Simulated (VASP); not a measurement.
# CuH3 (Fm-3m) in VASP: further runs

One crystal, CuH3, is run at these levels: PBE; tasks: single point, relaxation of cell and atoms.

All numbers are computed with VASP 6.6.1; they aren't measurements. Logs are shortened: lines on timing, memory, paths and dates and some standing lists are left out, and cuts for length are marked.

**1. The crystal as given**

It takes space group Fm-3m (No. 225, cubic). The conventional cell has a = 5.559 Å, b = 5.559 Å, c = 5.559 Å, α = 90.00°, β = 90.00°, γ = 90.00°. Around Cu (site symmetry -43m) lie 12 H at 1.97 Å. H (site symmetry 4mm) has 4 H at 1.75 Å and 4 Cu at 1.97 Å as nearest neighbours.

The cell was built by a generator and needn't be a form met in nature.

**2. Single point, PBE**

File INCAR:

```
PREC     = Accurate       # precision mode
ENCUT    = 520            # plane-wave cutoff, eV
EDIFF    = 1E-7           # SCF threshold, eV
ISMEAR   = 0              # smearing method
SIGMA    = 0.1            # smearing width, eV
LREAL    = False          # projectors in reciprocal space
LASPH    = True           # aspherical terms in the spheres
NELM     = 80             # most SCF steps
ALGO     = Normal         # electronic algorithm
ISIF     = 2              # what is computed and relaxed
LWAVE    = False          # write WAVECAR
LCHARG   = True           # write CHGCAR
GGA      = PE             # functional
LELF     = True           # ELF
LVHAR    = True         
NBANDS   = 24             # bands
```

File KPOINTS:

```
Automatic mesh
0
Gamma
  6 6 6
```

File POSCAR:

```
CuH3
1.0
    0.0000000000      2.7793681742      2.7793681742
    2.7793681742      0.0000000000      2.7793681742
    2.7793681742      2.7793681742      0.0000000000
Cu H
2 6
Direct
    0.2500000000      0.2500000000      0.2500000000
    0.7500000000      0.7500000000      0.7500000000
    0.7777517699      0.2222482301      0.2222482301
    0.2222482301      0.7777517699      0.7777517699
    0.2222482301      0.7777517699      0.2222482301
    0.7777517699      0.2222482301      0.7777517699
    0.2222482301      0.2222482301      0.7777517699
    0.7777517699      0.7777517699      0.2222482301
```

Potentials or basis: VASP PAW PBE potentials, release 64 (Cu, H).

On the command line:

```console
> cat potpaw_PBE.64/Cu/POTCAR potpaw_PBE.64/H/POTCAR > POTCAR
> mpirun -np 1 vasp_std > vasp.out
```

OUTCAR:

```text
PREC = Accurate
   ENCUT = 520
   EDIFF = 1E-7
   ISMEAR = 0
   LREAL = False
   LASPH = True
   NELM = 80
   ISIF = 2
   GGA = PE

 ion  position               nearest neighbor table
   1  0.250  0.250  0.250-   2 2.78   2 2.78   2 2.78   2 2.78   2 2.78   2 2.78
   2  0.750  0.750  0.750-   1 2.78   1 2.78   1 2.78   1 2.78   1 2.78   1 2.78
   3  0.778  0.222  0.222-
   4  0.222  0.778  0.778-
   5  0.222  0.778  0.222-
   6  0.778  0.222  0.778-
   7  0.222  0.222  0.778-
   8  0.778  0.778  0.222-

  LATTYP: Found a face centered cubic cell.
 ALAT       =     5.5587363484

  Lattice vectors:

 A1 = (   0.0000000000,   2.7793681742,   2.7793681742)
 A2 = (   2.7793681742,   0.0000000000,   2.7793681742)
 A3 = (   2.7793681742,   2.7793681742,   0.0000000000)

Analysis of symmetry for initial positions (statically):
=====================================================================
 Subroutine PRICEL returns:
 Original cell was already a primitive cell.

 Routine SETGRP: Setting up the symmetry group for a
 face centered cubic supercell.

 Subroutine GETGRP returns: Found 48 space group operations
 (whereof 48 operations were pure point group operations)
 out of a pool of 48 trial point group operations.

The static configuration has the point symmetry O_h .

Analysis of symmetry for dynamics (positions and initial velocities):
=====================================================================
 Subroutine PRICEL returns:
 Original cell was already a primitive cell.

 Routine SETGRP: Setting up the symmetry group for a
 face centered cubic supercell.

 Subroutine GETGRP returns: Found 48 space group operations
 (whereof 48 operations were pure point group operations)
 out of a pool of 48 trial point group operations.

The dynamic configuration has the point symmetry O_h .

 Subroutine INISYM returns: Found 48 space group operations
 (whereof 48 operations are pure point group operations),
 and found     1 'primitive' translations

----------------------------------------------------------------------------------------

                                     Primitive cell

  volume of cell :      42.9406

  direct lattice vectors                    reciprocal lattice vectors
     0.000000000  2.779368174  2.779368174    -0.179897001  0.179897001  0.179897001
     2.779368174  0.000000000  2.779368174     0.179897001 -0.179897001  0.179897001
     2.779368174  2.779368174  0.000000000     0.179897001  0.179897001 -0.179897001

  length of vectors
     3.930620167  3.930620167  3.930620167     0.311590746  0.311590746  0.311590746

  position of ions in fractional coordinates (direct lattice)
     0.250000000  0.250000000  0.250000000
     0.750000000  0.750000000  0.750000000
     0.777751770  0.222248230  0.222248230
     0.222248230  0.777751770  0.777751770
     0.222248230  0.777751770  0.222248230
     0.777751770  0.222248230  0.777751770
     0.222248230  0.222248230  0.777751770
     0.777751770  0.777751770  0.222248230

  ion indices of the primitive-cell ions
   primitive index   ion index
                 1           1
                 2           2
                 3           3
                 4           4
                 5           5
                 6           6
                 7           7
                 8           8

----------------------------------------------------------------------------------------

 KPOINTS: Automatic mesh

Automatic generation of k-mesh.
 Grid dimensions read from file:
 generate k-points for:    6    6    6

 Generating k-lattice:

  Cartesian coordinates                     Fractional coordinates (reciprocal lattice)
    -0.029982834  0.029982834  0.029982834     0.166666667  0.000000000  0.000000000
     0.029982834 -0.029982834  0.029982834     0.000000000  0.166666667  0.000000000
     0.029982834  0.029982834 -0.029982834     0.000000000  0.000000000  0.166666667

  Length of vectors
     0.051931791  0.051931791  0.051931791

  Shift w.r.t. Gamma in fractional coordinates (k-lattice)
     0.000000000  0.000000000  0.000000000

 Subroutine IBZKPT returns following result:
 ===========================================

 Found     16 irreducible k-points:

 Following reciprocal coordinates:
            Coordinates               Weight
  0.000000  0.000000  0.000000      1.000000
  0.166667  0.000000  0.000000      8.000000
  0.333333  0.000000  0.000000      8.000000
  0.500000  0.000000  0.000000      4.000000
  0.166667  0.166667  0.000000      6.000000
  0.333333  0.166667  0.000000     24.000000
[... 8 lines left out ...]
 -0.333333  0.333333  0.166667     24.000000
 -0.333333  0.500000  0.166667     12.000000
   k-points           NKPTS =     16   k-points in BZ     NKDIM =     16   number of bands    NBANDS=     24
   number of dos      NEDOS =    301   number of ions     NIONS =      8
   total plane-waves  NPLWV =  27000
   dimension x,y,z NGX =    30 NGY =   30 NGZ =   30
   dimension x,y,z NGXF=    60 NGYF=   60 NGZF=   60
   ions per type =               2   6
   NGX,Y,Z   is equivalent  to a cutoff of  12.69, 12.69, 12.69 a.u.
   NGXF,Y,Z  is equivalent  to a cutoff of  25.38, 25.38, 25.38 a.u.
 SYSTEM =  unknown system
   PREC   = accura    normal or accurate (medium, high low for compatibility)
   ISTART =      0    job   : 0-new  1-cont  2-samecut
   ICHARG =      2    charge: 1-file 2-atom 10-const
   ISPIN  =      1    spin polarized calculation?
   LNONCOLLINEAR =      F non collinear calculations
   LSORBIT =      F    spin-orbit coupling
   LASPH  =      T    aspherical Exc in radial PAW
   ENCUT  =  520.0 eV  38.22 Ry    6.18 a.u.   7.31  7.31  7.31*2*pi/ulx,y,z
   NELM   =     80;   NELMIN=  2; NELMDL= -5     # of ELM steps
   EDIFF  = 0.1E-06   stopping-criterion for ELM
   LREAL  =      F    real-space projection
   EDIFFG = 0.1E-05   stopping-criterion for IOM
   NSW    =      0    number of steps for IOM
   IBRION =     -1    ionic relax: 0-MD 1-quasi-New 2-CG
   NFREE  =      0    steps in history (QN), initial steepest desc. (CG)
   ISIF   =      2    stress and relaxation
   ISYM   =      2    0-nonsym 1-usesym 2-fastsym
   POTIM  = 0.5000    time-step for ionic-motion
   TEBEG  =    0.0;   TEEND  =   0.0 temperature during run
   PSTRESS=    0.0 pullay stress
   NELECT =      28.0000    total number of electrons
   NUPDOWN=      -1.0000    fix difference up-down
   EMIN   =  10.00;   EMAX   =-10.00  energy-range for DOS
   EFERMI =   0.00;   METHOD = LEGACY
   ISMEAR =     0;   SIGMA  =   0.10  broadening in eV -4-tet -1-fermi 0-gaus
   EFERMI_NEDOS =   21; number of points for ismear=-14 and -15
   IALGO  =     38    algorithm
   IMIX   =      4    mixing-type and parameters
     AMIX     =   0.40;   BMIX     =  1.00
     AMIX_MAG =   1.60;   BMIX_MAG =  1.00
  volume/ion in A,a.u.               =       5.37        36.22
  Fermi-wavevector in a.u.,A,eV,Ry     =   1.419618  2.682689 27.420020  2.015315
  Thomas-Fermi vector in A             =   2.540619
   LORBIT       =      0    0 simple, 1 ext, 2 COOP (PROOUT), +10 PAW based schemes
   GGA     = PE    functional components
   LHFCALC =     F    Hartree Fock is set to
   AEXX    =    0.0000 exact exchange contribution
   IVDW    =     0    specifies the selected vdW correction
   LEPSILON=     F    determine dielectric tensor
   LRPA    =     F    only Hartree local field effects (RPA)
 non-spin polarized calculation
 Gauss-broadening in eV      SIGMA  =   0.10
  energy-cutoff  :      520.00
  volume of cell :       42.94
 maximum number of plane-waves:      1173
 NGX is ok and might be reduce to    30
   NGX = 15   NGY = 15   NGZ = 15

 number of electron      27.9999986 magnetization

 Free energy of the ion-electron system (eV)
  ---------------------------------------------------
  ext. energy  EPLUGINS =         0.00000000
  ---------------------------------------------------
  free energy    TOTEN  =       -22.39367607 eV

  energy without entropy =      -22.38038509  energy(sigma->0) =      -22.38703058

 E-fermi :   6.2191     XC(G=0): -11.7589

 val. band max:        6.1787936023   @ k =  -0.1667   0.1667   0.0000
 cond. band min:       6.2373297545   @ k =   0.1667   0.0000   0.0000
 fundamental gap:      0.0585361522
 Fermi energy:         6.2191314364

 k-point     1 :       0.0000    0.0000    0.0000
  band No.  band energies     occupation
      1      -7.5764      2.00000
      2      -0.4965      2.00000
      3      -0.4965      2.00000
      4      -0.4965      2.00000
      5       0.5234      2.00000
      6       0.5234      2.00000
[... 16 lines left out ...]
     23      14.3033      0.00000
     24      14.3033      0.00000

 k-point     2 :       0.1667    0.0000    0.0000
  band No.  band energies     occupation
      1      -7.1950      2.00000
      2      -0.8511      2.00000
      3      -0.3195      2.00000
      4      -0.3195      2.00000
      5       0.5896      2.00000
      6       0.5896      2.00000
[... 16 lines left out ...]
     23      15.7845      0.00000
     24      16.0732      0.00000

 k-point     3 :       0.3333    0.0000    0.0000
  band No.  band energies     occupation
      1      -6.1050      2.00000
      2      -2.0929      2.00000
      3       0.1182      2.00000
      4       0.1182      2.00000
      5       0.7781      2.00000
      6       0.7781      2.00000
[... 16 lines left out ...]
     23      17.5675      0.00000
     24      20.5530      0.00000
[... 298 lines left out ...]
 k-point    15 :      -0.3333    0.3333    0.1667
  band No.  band energies     occupation
      1      -4.1991      2.00000
      2      -2.5478      2.00000
      3      -0.9300      2.00000
      4      -0.4105      2.00000
      5       0.9654      2.00000
      6       1.3396      2.00000
[... 16 lines left out ...]
     23      21.1245      0.00000
     24      21.8432      0.00000

 k-point    16 :      -0.3333    0.5000    0.1667
  band No.  band energies     occupation
      1      -3.8389      2.00000
      2      -2.1401      2.00000
      3      -1.3836      2.00000
      4      -0.7460      2.00000
      5       1.1081      2.00000
      6       1.3554      2.00000
[... 16 lines left out ...]
     23      19.5877      0.00000
     24      21.7508      0.00000

------------------------ aborting loop because EDIFF is reached ----------------------------------------

  FORCE on cell =-STRESS in cart. coord.  units (eV):
  Direction    XX          YY          ZZ          XY          YZ          ZX
  --------------------------------------------------------------------------------------
  -------------------------------------------------------------------------------------
  Total       -0.0332417     -0.0332417     -0.0332417      0.0000000      0.0000000      0.0000000
  in kB       -1.2402982     -1.2402982     -1.2402982      0.0000000      0.0000000      0.0000000
  external PRESSURE =      -1.2402982 kB  Pullay stress =       0.0000000 kB

 VOLUME and BASIS-vectors are now :
 -----------------------------------------------------------------------------
  energy-cutoff  :      520.00
  volume of cell :       42.94
      direct lattice vectors                 reciprocal lattice vectors
     0.000000000  2.779368174  2.779368174    -0.179897001  0.179897001  0.179897001
     2.779368174  0.000000000  2.779368174     0.179897001 -0.179897001  0.179897001
     2.779368174  2.779368174  0.000000000     0.179897001  0.179897001 -0.179897001

 POSITION                                       TOTAL-FORCE (eV/Angst)
 -----------------------------------------------------------------------------------
      1.38968      1.38968      1.38968        -0.000000     -0.000000     -0.000000
      4.16905      4.16905      4.16905        -0.000000      0.000000      0.000000
      1.23542      2.77937      2.77937        -0.007868      0.000000      0.000000
      4.32332      2.77937      2.77937         0.007868      0.000000      0.000000
      2.77937      1.23542      2.77937        -0.000000     -0.007868      0.000000
      2.77937      4.32332      2.77937        -0.000000      0.007868      0.000000
      2.77937      2.77937      1.23542        -0.000000      0.000000     -0.007868
      2.77937      2.77937      4.32332        -0.000000      0.000000      0.007868
 -----------------------------------------------------------------------------------
    total drift:                               -0.000000      0.000000      0.000000

  FREE ENERGIE OF THE ION-ELECTRON SYSTEM (eV)
  ---------------------------------------------------
  free  energy   TOTEN  =       -22.3936760715 eV

  energy  without entropy=      -22.3803850860  energy(sigma->0) =      -22.38703058
```

It took 12 s on 1 thread of Intel Xeon 6975P-C (Granite Rapids), shared host; peak memory 0.16 GiB.

What came out:

- Free energy: -22.3937 eV
- Pressure: -0.1 GPa
- Largest force: 0.008 eV/Å
- Band gap on the k mesh: none (metal or under the smearing width)

Forces on the atoms (eV/Å):
```
Cu   0.000  0.000  0.000
Cu   0.000  0.000  0.000
H   -0.008  0.000  0.000
H    0.008  0.000  0.000
H    0.000 -0.008  0.000
H    0.000  0.008  0.000
H    0.000  0.000 -0.008
H    0.000  0.000  0.008
```

**3. Relaxation of cell and atoms, PBE**

This run uses another cell than the first one, of 5.41 Å³/atom, 1.007 times its volume.

File INCAR:

```
SYSTEM = CuH3
  PREC = Accurate
  ENCUT = 600
  EDIFF = 1E-6
  ISMEAR = 0
  SIGMA = 0.1
  LREAL = .False.
  LASPH = .True.
  NELM = 100
  ALGO = Normal
  ISIF = 3
  LWAVE = .False.
  LCHARG = .False.
  GGA = PE
  IBRION = 2
  NSW = 90
  EDIFFG = -0.04
```

File KPOINTS:

```
regular mesh
0
Gamma
  6 6 6
  0 0 0
```

File POSCAR:

```
CuH3
1.0
    0.0000000000      2.7858543365      2.7858543365
    2.7858543365      0.0000000000      2.7858543365
    2.7858543365      2.7858543365      0.0000000000
Cu H
2 6
Direct
    0.2500000000      0.2500000000      0.2500000000
    0.7500000000      0.7500000000      0.7500000000
    0.7825250016      0.2174749984      0.2174749984
    0.2174749984      0.7825250016      0.7825250016
    0.2174749984      0.7825250016      0.2174749984
    0.7825250016      0.2174749984      0.7825250016
    0.2174749984      0.2174749984      0.7825250016
    0.7825250016      0.7825250016      0.2174749984
```

Potentials or basis: VASP PAW PBE potentials, release 64 (Cu, H).

On the command line:

```console
> cat potpaw_PBE.64/Cu/POTCAR potpaw_PBE.64/H/POTCAR > POTCAR
> mpirun -np 1 vasp_std > vasp.out
```

Run time: 9.4 s. Hardware: 1 thread of Intel Xeon 6975P-C (Granite Rapids), shared host; peak memory 0.17 GiB.

The run converged. Its results:

| Property | Result |
| --- | --- |
| Free energy | -22.3949 eV |
| Pressure after relaxing | -0.5 GPa |
| Largest force after relaxing | 0.010 eV/Å |
| Band gap on the k mesh | none (metal or under the smearing width) |

Forces on the atoms (eV/Å):
```
Cu   0.000  0.000  0.000
Cu   0.000  0.000  0.000
H    0.010  0.000  0.000
H   -0.010  0.000  0.000
H    0.000  0.010  0.000
H    0.000 -0.010  0.000
H    0.000  0.000  0.010
H    0.000  0.000 -0.010
```

Final structure:
```yaml
crystal:
  lattice:
    - [0.00000, 2.78585, 2.78585]
    - [2.78585, 0.00000, 2.78585]
    - [2.78585, 2.78585, 0.00000]
  atoms:
    - { symbol: Cu, position: [0.25000, 0.25000, 0.25000] }
    - { symbol: Cu, position: [0.75000, 0.75000, 0.75000] }
    - { symbol: H, position: [0.78252, 0.21747, 0.21747] }
    - { symbol: H, position: [0.21747, 0.78252, 0.78252] }
    - { symbol: H, position: [0.21747, 0.78252, 0.21747] }
    - { symbol: H, position: [0.78252, 0.21747, 0.78252] }
    - { symbol: H, position: [0.21747, 0.21747, 0.78252] }
    - { symbol: H, position: [0.78252, 0.78252, 0.21747] }
```

Levels at points of the mesh, in eV from the Fermi level:
| k point | band 10 | band 11 | band 12 | band 13 | band 14 | band 15 | band 16 | band 17 | band 18 | band 19 |
| --- | --- | --- | --- | --- | --- | --- | --- | --- | --- | --- |
| (0.00, 0.00, 0.00) | -3.36 | -3.36 | 0.57 | 0.57 | 0.57 | 2.87 | 2.87 | 2.87 | 3.30 | 3.30 |
| (0.50, 0.00, 0.00) | -4.22 | -4.11 | -4.02 | -0.73 | -0.73 | 0.40 | 0.40 | 2.71 | 5.16 | 9.19 |
| (0.50, 0.50, 0.00) | -4.13 | -4.13 | -3.70 | -3.39 | -2.87 | -0.26 | 1.21 | 2.66 | 9.85 | 11.89 |

Caveat: the relaxation stopped at its first step, so nothing moved.
